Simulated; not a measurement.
Vibrational response of Ga$_{2}$SbN

Method: DFT PBE, scalar-relativistic, plane waves, PAW. Plane waves to 420 eV; Γ-centred k mesh 12×12×12; Fermi-Dirac smearing of 0.15 eV. No spin polarisation. Phonons by linear response, acoustic sum rule imposed.

The cell, relaxed at this level:
```
CELL_PARAMETERS angstrom
1.85077 1.06854 6.70971
-1.85077 1.06854 6.70971
0.00000 -2.13708 6.70971
ATOMIC_POSITIONS crystal
Ga 0.02703 0.02703 0.02703
Ga 0.47992 0.47992 0.47992
Sb 0.61903 0.61903 0.61903
N 0.12402 0.12402 0.12402
```

The cell was built by swapping an element in a database structure (itself possibly hypothetical) and relaxing; it need not be the stable form of this composition. In a metal, frequencies and elastic constants depend on the k mesh and the smearing, soft modes and shear constants most.

**Question.** Is this structure stable against zone-centre distortions?

**Answer.** Yes, at Γ: no optical mode is imaginary. Strains and other wave vectors aren't tested by this run.

**Question.** List the optical modes at Γ (i marks imaginary ones).

**Answer.**
| frequency (cm⁻¹) | degeneracy |
| --- | --- |
| 60 | 2 |
| 167 | 1 |
| 179 | 2 |
| 201 | 1 |
| 281 | 2 |
| 511 | 1 |

Time and hardware: a run of the PBE phonon calculation behind this took 10 min (wall time) on 2 threads of Intel Xeon 6975P-C (Granite Rapids), with a peak memory of 3.8 GiB. Command: `dft run input.yaml --threads 2 --pin off --max-ram 7168MiB --backend cpu --events-out ev --progress --plain --runs-dir out`. The host was shared, so the time is rough. The program was a development build.
